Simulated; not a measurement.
A sheet of TaSO under strain

A free-standing layer, 3 atoms in a cell of 3.180 × 3.180 Å at 120° (1T type), 2.66 Å between its outer nuclei, built from a prototype, its stability not tested in these runs. The program: PBE+D3(BJ), PAW, 420 eV, 15×15×1 mesh. It is strained by x per cent equally along both axes, atoms relaxed; y is the tensile stress along x per length. The small cell can't ripple, as a free sheet would under compression.

| x (%) | y (N/m) | vacuum level over E_F (eV) |
| --- | --- | --- |
| -4.0 | -7.82 | 5.45 |
| -2.0 | -3.57 | 5.22 |
| 0.0 | 0.00 | 5.00 |
| 2.0 | 2.94 | 4.80 |
| 4.0 | 5.29 | 4.61 |
| 7.0 | ? | ? |

Task: Fit y = c1 x + c2 x² to the other rows, give the stiffness, and predict the missing row.

Result: Least squares on the rows shown. y = 1.636 x − 0.07904 x². The stiffness C11 + C12 is 100 c1 = 164 N/m. At x = 7.0 the fit asked for gives 7.58 N/m. The run gave 8.10 N/m, so the fit is 0.52 N/m too low, 3.3 % of the span of the series, against an rms of 0.01 N/m on the fitted rows. The row lies outside the fitted range. With a term in x³ added, a fit to the same known rows predicts 7.81 N/m, which recovers part of the miss; the known rows don't hold the rest.

In the withheld run the vacuum level lies 4.37 eV over E_F. Spin polarisation was left out, and a magnetic state may lie lower. Spin–orbit coupling is left out, which can shift energies with elements as heavy as these.

Wall times with 3 atoms in the input, where recorded: PBE+D3(BJ) relaxation (5 runs), 60 to 85 s each; PBE+D3(BJ) cell relaxation, 2 min. They ran on one thread (processor not recorded). This isn't a like-for-like benchmark. The program was a development build.
